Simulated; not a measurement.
Computed with DFT PBE, scalar-relativistic, plane waves, PAW. All cells share a 420 eV cutoff and Γ-centred k meshes spaced at most about 0.3 Å⁻¹ (about 0.25 or finer for metals, 2π included). No spin polarisation in the final relaxations.

These are static total energies at zero pressure. All come from trial cells, and lower structures may exist.

Problem. Order these relaxed structures of Al₂BC₃ by energy, lowest first, with the energy over the lowest of them.
1.

```
CELL_PARAMETERS angstrom
4.20385 0.00000 0.00000
0.00000 4.20385 0.00000
0.00000 0.00000 3.06647
ATOMIC_POSITIONS crystal
Al 0.00000 0.50000 0.16342
Al 0.50000 0.00000 0.83658
B 0.00000 0.00000 0.50000
C 0.50000 0.50000 0.00000
C 0.00000 0.00000 0.00000
C 0.50000 0.50000 0.50000
```

2.

```
CELL_PARAMETERS angstrom
2.63061 0.00000 0.00000
-1.31531 2.27818 0.00000
0.00000 0.00000 11.43174
ATOMIC_POSITIONS crystal
Al 0.33333 0.66667 0.68597
Al 0.33333 0.66667 0.31403
B 0.66667 0.33333 0.50000
C 0.66667 0.33333 0.00000
C 0.00000 0.00000 0.50000
C 0.00000 0.00000 0.00000
```

3.

```
CELL_PARAMETERS angstrom
2.88085 0.00000 0.00000
-1.44043 2.49489 0.00000
0.00000 0.00000 6.97644
ATOMIC_POSITIONS crystal
Al 0.33333 0.66667 0.83355
Al 0.66667 0.33333 0.16645
B 0.00000 0.00000 0.50000
C 0.33333 0.66667 0.37406
C 0.66667 0.33333 0.62594
C 0.00000 0.00000 0.00000
```

Solution. 2 (0 meV/atom), 3 (568 meV/atom), 1 (720 meV/atom). Forms: 2 P-6m2; 3 Al and B ordered on rock salt sites, P-3m1; 1 P-4m2. Cell 2 holds C–C nets (shortest 1.52 Å); cell 1 holds C–C chains (shortest 1.53 Å) (bonds between like non-metal atoms; other contacts aren't counted). Even the lowest lies +0.33 eV/atom against the elements.

No dispersion correction is applied, so the spacing and binding between layers, chains or molecules are poorly described (P-6m2), and this can change margins and order among such cells. In P-6m2, P-3m1, P-4m2 an odd number of electrons in the primitive cell allows no gap without spin; a larger cell or a magnetic state could open one. Cells relaxed within their symmetry can be saddle points. Some types were kept out of the candidates beforehand, so the set may lack a known form.

Run times: 3 of the runs behind this (PBE cell relaxation; inputs of 6 atoms) took 87 s to 4.2 min of wall time each, on one thread of Intel Xeon at 2.5 GHz (Skylake/Cascade Lake). Launch command: `dft run input.yaml --threads 1 --pin off --max-ram 2560MiB --backend cpu --events-out ev --progress --plain --runs-dir out`. The hosts were shared, and the program was a development build.
